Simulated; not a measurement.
## SnBi2O2: a bulk modulus from differences

The cell was found from a proposed guess, not taken from experiment.

These are results of DFT PBE, scalar-relativistic, plane waves, PAW, not measurements. Settings of the last relaxation (5-atom cell): 420 eV, 12×12×4 k points, Gaussian smearing of 0.10 eV, no spin polarisation.

```xyz
5
Lattice="3.3525 0.0000 0.0000 -1.6763 2.9034 0.0000 0.0000 0.0000 11.3655" Properties=species:S:1:pos:R:3 pbc="T T T"
Sn    0.0000    0.0000    0.0000
Bi    0.0000    1.9356    4.2782
Bi    1.6763    0.9678    7.0872
O     1.6763    0.9678    0.9860
O     0.0000    1.9356   10.3795
```

The cell was set to several volumes, with shape and atoms relaxed at each where symmetry leaves them free. Pressure is positive in compression, and energies count from the lowest row. No row has a gap on its mesh.

| row | V (Å³/atom) | P (GPa) | ΔE (meV/atom) |
| --- | --- | --- | --- |
| 1 | 19.470 | 5.64 | 36.9 |
| 2 | 20.134 | 3.55 | 18.2 |
| 3 | 20.798 | ? | ? |
| 4 | 21.462 | 0.83 | 1.5 |
| 5 | 22.125 | 0.01 | 0.0 |
| 6 | 22.789 | -0.49 | 0.9 |
| 7 | 23.453 | -0.74 | 3.3 |
| 8 | 24.338 | -0.88 | 7.3 |

Question: Find B = −V·ΔP/ΔV from rows 4 and 6 and from rows 1 and 2, and from the two its slope B′ and its value B0 at zero pressure.

Answer: Rows 4 and 6 give −(21.462 + 22.789)/2 × (-0.49 − (0.83))/(22.789 − 21.462) = 22.0 GPa at a mean pressure of 0.17 GPa. Rows 1 and 2 give −(19.470 + 20.134)/2 × (3.55 − (5.64))/(20.134 − 19.470) = 62.3 GPa at a mean pressure of 4.59 GPa. So B′ = (62.3 − 22.0)/(4.59 − (0.17)) = 9.12 and B0 = 22.0 − 9.12 × (0.17) = 20.4 GPa. A third-order Birch–Murnaghan fit to all the energies gives B0 = 19.3 GPa and B′ = 15.1.

Question: Estimate the pressure and energy of row 3.

Answer: From row 5, V0 = 22.125 × (1 + (0.01)/20.4) = 22.136 Å³/atom. Murnaghan's form P = (B0/B′)·[(V0/V)^B′ − 1] gives (20.4/9.12) × [(22.136/20.798)^9.12 − 1] = 1.71 GPa; the computed pressure is 1.97 GPa, so the estimate is off by -0.26 GPa. The work of compression from row 4, with the mean of the two pressures, gives ΔE = 1.5 + (1.71 + 0.83)/2 × (21.462 − 20.798)/160.2 × 1000 = 6.8 meV/atom (1 eV/Å³ = 160.2 GPa); the computed value is 7.0 meV/atom.

Weakly bound directions are ill-defined at this level, which has no dispersion term. Spin–orbit coupling, which can matter for Bi, is left out. All volumes keep the k mesh of the relaxed cell. Symmetry constrained the relaxation, so the result can be a saddle point.

Wall-clock times with 5 atoms in the input, where recorded: PBE cell relaxation (2 runs), 29 s to 2.7 min each; PBE fixed-volume relaxation (7 runs), 90 s to 2.1 min each. They ran on one thread of Intel Xeon Platinum 8259CL (Skylake/Cascade Lake). Launch command: `dft run input.yaml --threads 1 --pin off --max-ram 2560MiB --backend cpu --events-out ev --progress --plain --runs-dir out`. This isn't a like-for-like benchmark. The hosts were shared, so the times are rough. The program was a development build.
